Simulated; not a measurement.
# How far is this In3GaP4 from the hull?

These are results of an electronic-structure code, DFT PBE, scalar-relativistic, plane waves, PAW, not measurements. All cells share a 420 eV cutoff and Γ-centred k meshes spaced at most about 0.3 Å⁻¹ (2π included). No spin polarisation.

Energies over the elements count from the elements' standard structures at the same level, with no fitted energy shifts. The references include black phosphorus.

All energies are static (0 K, no zero-point motion). The reference form of P is held partly by dispersion forces, which this level lacks.

The competitors are the elements and 7 reference phases of this chemical system (from databases or known types: GaP, In3Ga, InGa, InGa3, InGaP2, InP, InP3), relaxed at the same level; other known phases may be missing.

The candidate was reached from: In and Ga ordered on zinc blende sites.

```xyz
8
Lattice="5.8462 0.0000 0.0000 0.0000 5.8462 0.0000 0.0000 0.0000 5.8462" Properties=species:S:1:pos:R:3 pbc="T T T"
In    2.9231    0.0000    2.9231
In    2.9231    2.9231    0.0000
In    0.0000    2.9231    2.9231
Ga    0.0000    0.0000    0.0000
P     1.3974    4.4488    4.4488
P     1.3974    1.3974    1.3974
P     4.4488    4.4488    1.3974
P     4.4488    1.3974    4.4488
```

The lowest competing mixture at this composition:

```
phase      space group             source  share of atoms  ΔE_f (eV/atom)
  GaP  F-43m (No. 216)  Materials Project          0.2500          -0.432
  InP  F-43m (No. 216)  Materials Project          0.7500          -0.245
```

Question: What are the hull's energy here, the candidate's formation energy and its margin?

Answer: The hull lies at -0.292 eV/atom, the weighted sum of the last column. The candidate has -0.275 eV/atom, which is 17 meV/atom above it (16 meV/atom from unrounded values). The candidate matches no cell in the subsets of the Crystallography Open Database and the Materials Project at hand. Such a margin is small enough for a metastable phase. Checks: no imaginary mode at Γ (other wave vectors untested).
